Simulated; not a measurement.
Method: DFT PBE, scalar-relativistic, plane waves, PAW. All cells share a 420 eV cutoff and Γ-centred k meshes spaced about 0.3 Å⁻¹ or finer (0.25 for metals, 2π included). Collinear spin where magnetic atoms keep a moment.

All energies are static (0 K, no zero-point motion).

Two relaxed structures of ScWSe₂O₂:

A. (no moments)

Space group I4/mmm (No. 139). a = 5.322 Å, b = 5.322 Å, c = 7.771 Å, α = 90.00°, β = 90.00°, γ = 90.00°
```tsv
atom	site	symmetry	x	y	z
Sc	2a	4/mmm	0.0000	0.0000	0.0000
W	2b	4/mmm	0.5000	0.5000	0.0000
Se	4c	mmm.	0.0000	0.5000	0.0000
O	4e	4mm	0.0000	0.0000	0.2642
```

B. (ferromagnetic moments up to 0.5 μB)

Space group P3m1 (No. 156). a = 3.266 Å, b = 3.266 Å, c = 16.952 Å, α = 90.00°, β = 90.00°, γ = 120.00°
```tsv
atom	site	symmetry	x	y	z
Sc	1b	3m.	0.3333	0.6667	0.4787
W	1a	3m.	0.0000	0.0000	0.1235
Se	1b	3m.	0.3333	0.6667	0.0233
Se	1b	3m.	0.3333	0.6667	0.2236
O	1a	3m.	0.0000	0.0000	0.5392
O	1a	3m.	0.0000	0.0000	0.4172
```

**Question.** Which is lower in energy, and by how much?

**Answer.** B is lower, by 7 meV/atom. A has space group I4/mmm (No. 139), 18.3 Å³/atom and no gap on its mesh; B has space group P3m1 (No. 156), 26.1 Å³/atom and no gap. Counting O or Se atoms around Sc and W (for each partner element, those within 1.25 times its shortest distance or 1.15 times the sum of covalent radii, where it is the nearest in units of that sum or under 1.3; a plus sign parts groups by distance over the sum of covalent radii), A has Sc 6, W 2+4 and B has Sc 6, W 6. Their magnetic states differ too, which can make part of the margin. Both come from trial cells of a structure search, whose lowest cell (Fmm2, 20.0 Å³/atom) lies 105 meV/atom below the lower of the two.

For metals, differences of a few meV/atom aren't resolved. No dispersion correction is applied, so the spacing and binding between layers, chains or molecules are poorly described (P3m1), and this can change margins and order among such cells. Spin–orbit coupling, which can matter for W, is left out. In I4/mmm an odd number of electrons in the primitive cell allows no gap without spin; a larger cell or a magnetic state could open one. Another magnetic order may lie lower. Cells relaxed within their symmetry can be saddle points. Some structure types and database cells were kept out of the candidates from the start, so a known form may be missing.

Run times: 3 of the runs behind this (PBE cell relaxation; inputs of 6 atoms) needed 25 s to 3.7 min of wall time each, on one thread of AMD EPYC 9R14 (Zen 4). Launch command: `dft run input.yaml --threads 1 --pin off --max-ram 2560MiB --backend cpu --events-out ev --progress --plain --runs-dir out`. The hosts were shared with other jobs. The program was a development build.
